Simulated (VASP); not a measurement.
# Zr: relaxation of the cell

Zr, P6_3/mmc (no. 194), 2 atoms in the cell. PBE with D4; PAW potentials Zr_sv (PBE set).

The cell is changed on purpose: volume scaled by 1.03.

What the run is for: cell; Relaxation passes: 3.

## Input

INCAR.step1:
```
SYSTEM = Zr
  GGA = PE
  IVDW = 13
  ISMEAR = -1
  SIGMA = 0.02
  LWAVE = .False.
  LCHARG = .False.
  NSW = 80
  PREC = Accurate
  LASPH = .True.
  LREAL = .False.
  ALGO = Normal
  EDIFF = 1E-7
  NELM = 120
  GGA_COMPAT = .False.
  IBRION = 2
  ISIF = 3
  EDIFFG = -0.002
  NELMIN = 4
  ENCUT = 650
  POTIM = 0.5
```

INCAR.step4, as INCAR.step1 but for:
```
- NSW = 80
- IBRION = 2
- ISIF = 3
- EDIFFG = -0.002
- NELMIN = 4
- POTIM = 0.5
+ ISIF = 2
```

KPOINTS:
```
Automatic mesh
0
Gamma
  13 13 7
  0 0 0
```

POSCAR.step1:
```
Zr
1.0
    3.2640020812      0.0000000000      0.0000000000
   -1.6320010406      2.8267087203      0.0000000000
    0.0000000000      0.0000000000      5.1979637105
Zr
2
Direct
    0.6666666667      0.3333333333      0.7500000000
    0.3333333333      0.6666666667      0.2500000000
```

Commands (each step's output is kept before the next begins):
```
cat potpaw_PBE.64/Zr_sv/POTCAR > POTCAR
cp INCAR.step1 INCAR
cp POSCAR.step1 POSCAR
mpirun -np 1 vasp_std > vasp.out
cp CONTCAR POSCAR
mpirun -np 1 vasp_std > vasp.out
cp CONTCAR POSCAR
mpirun -np 1 vasp_std > vasp.out
cp CONTCAR POSCAR
cp INCAR.step4 INCAR
mpirun -np 1 vasp_std > vasp.out
```

## Result

- Volume (A^3): 46.114
- Pressure left (GPa): 0.00
- Ionic steps: 12
- SCF steps in all: 112

Ionic steps (each pass sets up its plane waves anew for its first cell):

| Pass | Step | Energy (eV) | Volume (A^3/atom) | Pressure (GPa) | SCF steps |
|---|---|---|---|---|---|
| 1 | 1 | -17.42966 | 23.9792 | -3.47 | 12 |
| 1 | 2 | -17.43143 | 22.2219 | 3.75 | 10 |
| 1 | 3 | -17.45037 | 23.0634 | 0.02 | 9 |
| 1 | 4 | -17.45036 | 23.0453 | 0.09 | 8 |
| 1 | 5 | -17.45091 | 23.0437 | 0.07 | 6 |
| 1 | 6 | -17.45102 | 23.0425 | 0.06 | 6 |
| 1 | 7 | -17.45102 | 23.0424 | 0.06 | 4 |
| 1 | 8 | -17.45102 | 23.0423 | 0.06 | 4 |
| 1 | 9 | -17.45102 | 23.0726 | -0.07 | 9 |
| 1 | 10 | -17.45103 | 23.0570 | -0.00 | 8 |
| 2 | 11 | -17.45085 | 23.0570 | -0.00 | 12 |
| 3 | 12 | -17.45085 | 23.0570 | -0.00 | 12 |

The volume after each pass is 23.0570, 23.0570, 23.0570 A^3/atom.

VASP 6.6.1 took 264 s on 1 core (Intel Xeon 6975P-C (Granite Rapids)), a shared host.
